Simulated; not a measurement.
Computed with DFT PBE, scalar-relativistic, plane waves, PAW. All cells share a 420 eV cutoff and Γ-centred k meshes spaced at most about 0.3 Å⁻¹ (about 0.25 or finer for metals, 2π included). No spin polarisation.

These are static total energies at zero pressure.

Two relaxed structures of CdIn₂O₂:

A.

```xyz
5
Lattice="-2.3346 2.3346 4.4482 2.3346 -2.3346 4.4482 2.3346 2.3346 -4.4482" Properties=species:S:1:pos:R:3 pbc="T T T"
Cd    0.0000    0.0000    0.0000
In    0.0000    2.3346    2.2241
In    2.3346    0.0000    2.2241
O     0.0000    2.3346    0.0000
O     2.3346    0.0000    0.0000
```

B.

```xyz
5
Lattice="3.5910 0.0000 0.0000 -1.7955 3.1099 0.0000 0.0000 0.0000 9.5684" Properties=species:S:1:pos:R:3 pbc="T T T"
Cd    1.7955    1.0366    0.0000
In    0.0000    0.0000    6.3199
In    0.0000    0.0000    3.2485
O     1.7955    1.0366    4.7842
O     0.0000    2.0732    0.0000
```

Question: Which form is favoured at zero pressure, and by what margin per atom?

Answer: B is lower, by 146 meV/atom. A has space group I4/mmm (No. 139), 19.4 Å³/atom and no gap on its mesh; B has space group P-6m2 (No. 187), 21.4 Å³/atom and no gap. Counting O atoms around Cd and In (those within 1.25 times the shortest such distance or 1.15 times the sum of covalent radii; the shortest distance is added where it is long for a bond), A has Cd 4, In 2 and B has Cd 3, In 3 from 2.6 Å. In A, Cd has 4 O at 2.33 Å; around In lie 2 O at 2.22 Å; around O lie 2 In at 2.22 Å and 2 Cd at 2.33 Å. In B, around Cd lie 3 O at 2.07 Å; In has 3 O at 2.58 Å; O on its first site is surrounded by 6 In at 2.58 Å; 1 more site not described. Both come from invented guesses. The lowest form computed isn't among them: it has space group P-3m1 (No. 164), 18.0 Å³/atom and lies 248 meV/atom below the best shown.

Weakly bound directions are ill-defined at this level, which has no dispersion term (P-6m2), and this can change margins and order among such cells. Cells relaxed within their symmetry can be saddle points. Some structure types and database cells were kept out of the candidates from the start, so a known form may be missing.
